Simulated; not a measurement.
**An O vacancy next to H started in the widest void in orthorhombic Pca2_1 HfO2, 96 atoms, charge 0**

These are results of an electronic-structure code, DFT, PBEsol, PAW, plane waves, not measurements.

Command:

```sh
dft run in.yaml --threads 8 --pin off --max-ram 118750MiB --runs-dir r --events-out ev --progress --plain --backend cuda --devices 0,
```

The input less its lattice and atoms (starting moments on atoms near the defect: 3 μB in all):

```yaml
crystal:
  symmetry: { detect: false }
kpoints:
  mp_grid: { grid: [1, 1, 1], shift: [0.25, 0.25, 0.25] }
hamiltonian:
  xc: pbesol
magnetization:
  spin_polarized: true
scf:
  occupations: { method: fermi_dirac, width: 0.01 }
relax:
  f_tol: 0.03
  max_steps: 80
  escape_saddle: false
  adjacent_minimum: "off"
output:
  forces: true
  eigenvalues: true
  populations: true
```

Start:

```xyz
96
Lattice="10.4566 0.0000 0.0000 0.0000 10.0346 0.0000 0.0000 0.0000 10.0831" Properties=species:S:1:pos:R:3 pbc="T T T"
Hf    0.1840    1.3563    1.2401
Hf    0.1605    1.3329    6.2988
Hf    0.1288    6.3769    1.2347
Hf    0.1635    6.3543    6.2516
Hf    5.3887    1.3197    1.2493
Hf    5.4015    1.3395    6.3116
Hf    5.4048    6.3234    1.2411
Hf    5.4313    6.3729    6.2579
Hf    5.0829    3.6709    3.7771
Hf    5.0854    3.6426    8.8221
Hf    5.0521    8.6665    3.7690
Hf    5.0831    8.7271    8.8213
Hf   10.2877    3.6944    3.7482
Hf   10.2804    3.7024    8.7752
Hf   10.2534    8.6955    3.7369
Hf   10.2887    8.7064    8.8022
Hf    2.7973    3.6731    1.2859
Hf    2.8056    3.7011    6.2731
Hf    2.7818    8.6821    1.2358
Hf    2.7841    8.6599    6.3079
Hf    7.9914    3.6895    1.2543
Hf    8.0125    3.6946    6.3373
Hf    8.0119    8.6658    1.2713
Hf    7.9967    8.6933    6.2962
Hf    2.4242    1.3682    3.8087
Hf    2.4976    1.3610    8.8059
Hf    2.4708    6.3551    3.7590
Hf    2.4358    6.3797    8.7998
Hf    7.7002    1.3236    3.7347
Hf    7.6518    1.3657    8.8152
Hf    7.6957    6.3621    3.7918
Hf    7.6591    6.3752    8.8249
O     1.9095    0.3362    0.5345
O     1.9320    0.3336    5.5882
O     1.9288    5.3571    0.5590
O     1.9321    5.4368    5.5937
O     7.1578    0.3375    0.5665
O     7.1570    0.3758    5.6099
O     7.1690    5.3733    0.5650
O     7.1603    5.3943    5.5398
O     3.3205    4.6912    3.1329
O     3.3151    4.6065    8.0767
O     3.3181    9.7084    3.0814
O     3.2943    9.6259    8.1122
O     8.5608    4.6613    3.0678
O     8.5365    4.6419    8.1132
O     8.5328    9.6977    3.1190
O     8.5408    9.6832    8.1131
O     4.5186    4.6545    0.5810
O     4.5222    9.6635    0.5518
O     4.5475    9.6681    5.5976
O     9.7831    4.6876    0.5126
O     9.7570    4.6310    5.6114
O     9.7787    9.6817    0.5674
O     9.7572    9.6581    5.6032
O     0.6778    0.3705    3.0980
O     0.6899    0.3576    8.1396
O     0.6850    5.3892    3.0765
O     0.6774    5.3971    8.1183
O     5.9103    0.3866    3.0611
O     5.9110    0.3142    8.1077
O     5.9098    5.3699    3.0924
O     5.9088    5.3627    8.1076
O     4.0018    2.3339    2.5048
O     3.9916    2.3034    7.5735
O     3.9958    7.3108    2.5137
O     4.0117    7.3188    7.5702
O     9.2383    2.2879    2.5450
O     9.2351    2.3389    7.5426
O     9.2641    7.3134    2.4836
O     9.2389    7.3325    7.5679
O     1.3764    2.7077    2.5213
O     1.3648    2.7423    7.5325
O     1.3881    7.7284    2.5272
O     1.3926    7.7184    7.5607
O     6.6351    2.6779    2.5072
O     6.6377    2.7131    7.5677
O     6.6209    7.7181    2.5045
O     6.6435    7.7347    7.5540
O     1.2331    2.6824    5.0562
O     1.2108    2.6990   10.0662
O     1.2263    7.7250    5.0155
O     1.2007    7.7210    0.0143
O     6.4697    2.7262    5.0182
O     6.4507    2.7436   10.0817
O     6.4509    7.7377    5.0184
O     6.4404    7.7100    0.0372
O     3.8367    2.2756    5.0489
O     3.8096    2.2655    0.0151
O     3.8319    7.3472    5.0498
O     3.8272    7.3412    0.0201
O     9.0904    2.2874    5.0184
O     9.0803    2.2742    0.0094
O     9.0523    7.3105    5.0321
O     9.0537    7.3802   10.0574
H     4.9825    4.1612    6.0019
```

Steps:

```
 step  energy less the first (eV)  largest force component (eV/Å)
start                       0.000                           1.453
    1                      -1.197                           0.580
    2                      -1.455                           0.357
    3                      -1.595                           0.204
    4                      -1.646                           0.258
    5                      -1.694                           0.112
    6                      -1.701                           0.133
    7                      -1.709                           0.049
    8                      -1.709                           0.048
    9                      -1.709                           0.007
```

End:

```
Hf O H
1.0
    10.45658    0.00000    0.00000
     0.00000   10.03455    0.00000
     0.00000    0.00000   10.08314
Hf O H
32 63 1
Cartesian
  0.1809 1.3378 1.2590
  0.1735 1.3347 6.2907
  0.1816 6.3535 1.2701
  0.1853 6.3553 6.3017
  5.4104 1.3349 1.2226
  5.4017 1.3666 6.2936
  5.4098 6.3513 1.2399
  5.4184 6.3442 6.3357
  5.0810 3.6473 3.6849
  5.0505 3.6676 8.7676
  5.0665 8.6918 3.7840
  5.0564 8.6837 8.8176
  10.2920 3.6663 3.7732
  10.2861 3.6690 8.8170
  10.2990 8.6814 3.7780
  10.2877 8.6831 8.8172
  2.7986 3.6681 1.2318
  2.7885 3.6596 6.3593
  2.7956 8.6861 1.2689
  2.7942 8.6854 6.3046
  8.0247 3.6747 1.2414
  8.0245 3.6608 6.2938
  8.0239 8.6859 1.2545
  8.0182 8.6917 6.2867
  2.4505 1.3512 3.7875
  2.4396 1.3189 8.8232
  2.4773 6.3424 3.7837
  2.4364 6.3631 8.8330
  7.6734 1.3316 3.7675
  7.6755 1.3326 8.8148
  7.6648 6.3572 3.7732
  7.6816 6.3573 8.8231
  1.9306 0.3497 0.5731
  1.9420 0.3673 5.6121
  1.9239 5.3761 0.5778
  1.9997 5.3790 5.6394
  7.1618 0.3543 0.5568
  7.1536 0.3670 5.5957
  7.1744 5.3843 0.5674
  7.0909 5.3359 5.6016
  3.3260 4.6441 3.0649
  3.2687 4.6363 8.1729
  3.3090 9.6712 3.0953
  3.2948 9.6385 8.1429
  8.5399 4.6524 3.0849
  8.5300 4.6456 8.1228
  8.5459 9.6717 3.0840
  8.5322 9.6588 8.1206
  4.5467 4.6494 0.5573
  4.5448 9.6643 0.5597
  4.5327 9.6982 5.5954
  9.7792 4.6518 0.5626
  9.7726 4.6557 5.6058
  9.7732 9.6731 0.5615
  9.7748 9.6639 5.5979
  0.7053 0.3573 3.0912
  0.6866 0.3528 8.1196
  0.7074 5.3739 3.1094
  0.6845 5.3749 8.1232
  5.9255 0.3559 3.0707
  5.9210 0.3491 8.1187
  5.9366 5.3619 3.0470
  5.9199 5.4113 8.1807
  4.0074 2.2783 2.5058
  3.9627 2.2203 7.5803
  4.0222 7.3173 2.5350
  3.9945 7.3031 7.5748
  9.2376 2.3009 2.5192
  9.2362 2.2972 7.5602
  9.2391 7.3183 2.5294
  9.2357 7.3162 7.5565
  1.4027 2.7086 2.5212
  1.3828 2.7050 7.5601
  1.4061 7.7161 2.5340
  1.3846 7.7270 7.5683
  6.6262 2.6986 2.4986
  6.6301 2.6929 7.5518
  6.6288 7.7235 2.5221
  6.6098 7.7161 7.5429
  1.2219 2.7007 5.0433
  1.2299 2.7019 10.0809
  1.2375 7.7162 5.0486
  1.2269 7.7241 0.0121
  6.4415 2.7374 5.0255
  6.4647 2.7113 10.0633
  6.4670 7.7229 5.0430
  6.4665 7.7357 10.0804
  3.8664 2.4129 5.0421
  3.8493 2.2968 10.0758
  3.8575 7.3160 5.0668
  3.8424 7.3159 0.0134
  9.0655 2.2990 5.0403
  9.0761 2.3007 10.0806
  9.0679 7.3073 5.0465
  9.0801 7.3203 0.0067
  4.5260 4.7336 5.3987
```

Self-consistency was reached.

Time: 30 s of wall time on one NVIDIA GB300 with 8 processor threads, on a host shared with other runs; peak host memory 2.4 GiB.

(1) How much energy did the relaxation gain, and which atom moved most?

The moment started at 3 μB and ended at 1.0 μB; no other spin state is shown. The one k point has no symmetry partners, which can distort the end along one axis.

Answers

(1) 1.71 eV in 9 steps, from a start with small random displacements (neighbours that lie too close to an added atom are first pushed off); atom 96 (H) moved 0.95 Å, the median atom 0.04 Å (drift of the whole cell removed).
